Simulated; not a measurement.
Level of theory: DFT PBE, scalar-relativistic, plane waves, PAW. Settings: cutoff 420 eV, Γ-centred meshes spaced at most about 0.3 Å⁻¹, and about 0.25 Å⁻¹ or finer for metals (2π included), Gaussian smearing. No spin polarisation.

Temperature and zero-point effects are left out.

**Question.** Which of these relaxed structures of Si2C is the lowest in energy?
1.

```xyz
9
Lattice="6.2169 0.0000 0.0000 -3.1084 5.3840 0.0000 0.0000 0.0000 3.8432" Properties=species:S:1:pos:R:3 pbc="T T T"
Si    0.7077    1.7000    1.5555
Si    1.2823    5.1469    2.8366
Si   -1.9900    3.9210    0.2745
Si    1.9900    3.9210    1.0066
Si   -0.7077    1.7000    3.5687
Si   -1.2823    5.1469    2.2877
C     2.7473    2.0032    1.2811
C     3.1084    1.3777    2.5621
C     3.4696    2.0032    0.0000
```

2.

```xyz
6
Lattice="5.2720 0.0000 0.0000 -2.6360 4.5657 0.0000 0.0000 0.0000 2.7330" Properties=species:S:1:pos:R:3 pbc="T T T"
Si    0.0000    0.0000    0.0000
Si    2.1766    0.0000    1.3665
Si   -1.0883    1.8850    1.3665
Si    1.5477    2.6806    1.3665
C     2.6360    1.5219    0.0000
C     0.0000    3.0438    0.0000
```

3.

```xyz
6
Lattice="-2.3908 2.3908 2.8858 2.3908 -2.3908 2.8858 2.3908 2.3908 -2.8858" Properties=species:S:1:pos:R:3 pbc="T T T"
Si    3.2653    0.8744    0.0000
Si    1.5164    0.8744    2.8858
Si   -0.8744    1.5164    2.8858
Si    0.8744    1.5164    0.0000
C     0.0000    0.0000    4.3287
C     0.0000    0.0000    1.4429
```

**Answer.** 1. The next of these, cell 2, lies 35 meV/atom higher. Forms: cell 1 P3_112; cell 2 P-62m; cell 3 I4/mcm. Counting C atoms around Si (those within 1.25 times the shortest such distance or 1.15 times the sum of covalent radii, 1.27 where that leaves under three; the shortest distance is added where it exceeds 1.18 times the sum of covalent radii; a slash parts the counts of unlike sites): cell 1 has Si 1; cell 2 has Si 4/6 from 3.0 Å; cell 3 has Si 4 from 2.3 Å. Cell 1 holds Si–Si chains (shortest 2.31 Å) and C–C chains (shortest 1.47 Å); cell 3 holds Si–Si nets (shortest 2.47 Å) (bonds between like non-metal atoms; other contacts aren't counted). All come from invented guesses. The lowest form computed isn't among them: it has space group P-6m2 (No. 187), 13.0 Å³/atom and lies 0.55 eV/atom below the best shown. Even the lowest of the cells shown lies +0.79 eV/atom against the elements.

Cells relaxed within their symmetry can be saddle points. Some types were kept out of the candidates beforehand, so the set may lack a known form.
